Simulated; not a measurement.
This Sn3GeO8 structure is the end of a relaxation. The cell was found from a structure generator's guess, not taken from experiment.

Method: DFT PBE, scalar-relativistic, plane waves, PAW. Cutoff 420 eV, Γ-centred mesh, Gaussian smearing, no spin polarisation.

```cif
data_structure
_symmetry_space_group_name_H-M 'P 1'
_symmetry_Int_Tables_number 1
_cell_length_a 4.6934
_cell_length_b 5.7200
_cell_length_c 5.1898
_cell_angle_alpha 90.000
_cell_angle_beta 91.277
_cell_angle_gamma 90.000
_cell_volume 139.29
loop_
_atom_site_label
_atom_site_type_symbol
_atom_site_fract_x
_atom_site_fract_y
_atom_site_fract_z
_atom_site_occupancy
Sn1 Sn 0.00000 0.17487 0.50000 1
Sn2 Sn 0.50000 0.65802 0.50000 1
Sn3 Sn 0.00000 0.83456 0.00000 1
Ge1 Ge 0.50000 0.33968 0.00000 1
O1 O 0.72275 0.38852 0.69339 1
O2 O 0.24851 0.11933 0.83843 1
O3 O 0.75149 0.11933 0.16157 1
O4 O 0.27725 0.38852 0.30661 1
O5 O 0.72634 0.59582 0.16701 1
O6 O 0.22397 0.89277 0.33522 1
O7 O 0.77603 0.89277 0.66478 1
O8 O 0.27366 0.59582 0.83299 1
```

The zero of energy is the elements' standard structures at the same level (O₂ as a molecule); no fitted shifts are applied. The references include grey tin.

(1) Find its symmetry and describe it.

(2) What is its formation energy per atom?

(3) Is it a metal?

## Answers

(1) P2 (No. 3). Conventional cell: a = 4.693 Å, b = 5.720 Å, c = 5.190 Å, β = 91.3°. Sn on its first site is surrounded by 6 O at 2.06–2.12 Å; Sn on its second site has 6 O at 2.04–2.10 Å; around Ge lie 6 O at 1.91–2.00 Å; O on its first site has 1 Ge at 1.94 Å and 2 Sn at 2.06–2.10 Å; 4 more sites not described.

(2) −1.563 eV/atom. Whether it is stable depends on the other phases of the system, which aren't compared here.

(3) No, the gap on the 6×6×6 mesh is 0.99 eV.

The last run used a 6×6×6 mesh for its 12-atom cell and Gaussian smearing of 0.02 eV. Kohn–Sham gaps at this level usually fall short of measured ones. A later test with randomly moved atoms came back to the same energy, though modes that don't fit the test's cell weren't probed.

Wall times with 12 atoms in the input, where recorded: PBE single point, 8.2 s; PBE cell relaxation (2 runs), 58 to 91 s each. They ran on 4 threads of Arm Neoverse V2. Launch command: `dft run input.yaml --threads 4 --pin off --max-ram 8192MiB --backend cpu --events-out ev --progress --plain --runs-dir out`. This isn't a like-for-like benchmark. The hosts were shared, and the program was a development build.
